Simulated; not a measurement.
Structures of Cu2As3: which is lowest?

Plane-wave DFT with scalar-relativistic PAW potentials, cutoff 420 eV, Γ-centred meshes chosen by cell and gap, Gaussian smearing with energies taken to zero width. Every cell was relaxed (cell and atoms) in a run of its own, within the symmetry of its start. Functional: PBE.

Relaxed structures (starts from databases or built by putting these elements on another compound's sites):
A. P-62m, 5 atoms in the computed cell, a = 5.212 Å, c = 3.686 Å; sites (symmetry × multiplicity) Cu -6.. × 2, As m2m × 3; start: built
B. Pn-3m, 10 atoms in the computed cell, a = 5.795 Å; sites (symmetry × multiplicity) Cu .-3m × 4, As -42.m × 6; start: built

Q: Rank them by energy. Could pressure change the order?

A:
| structure | group | E − E(lowest) (meV/atom) | V (Å³/atom) | gap on mesh (eV) |
| --- | --- | --- | --- | --- |
| B | Pn-3m | 0.0 | 19.46 | 0.00 |
| A | P-62m | 102 | 17.34 | 0.00 |

B is lowest, 102 meV/atom under A. A is denser by 2.12 Å³/atom, so pressure favours it: ΔE/ΔV, with ΔE in eV and 1 eV/Å³ = 160.2 GPa, gives about 8 GPa for equal enthalpy if both cells were rigid, a rough figure since the two compress differently. Other structures may lie lower than all of these, and vibrations aren't counted.

Cost: of two timed runs behind this (PBE cell relaxation; inputs of 5 to 10 atoms), the shorter took 2.3 min of wall time and the longer 4.4 min, on one thread of AMD EPYC 7R43 (Zen 3), where recorded. Launch command of the longer: `dft run input.yaml --threads 1 --pin off --max-ram 2560MiB --backend cpu --events-out ev --progress --plain --runs-dir out`. Some hosts were shared, and the program was a development build.
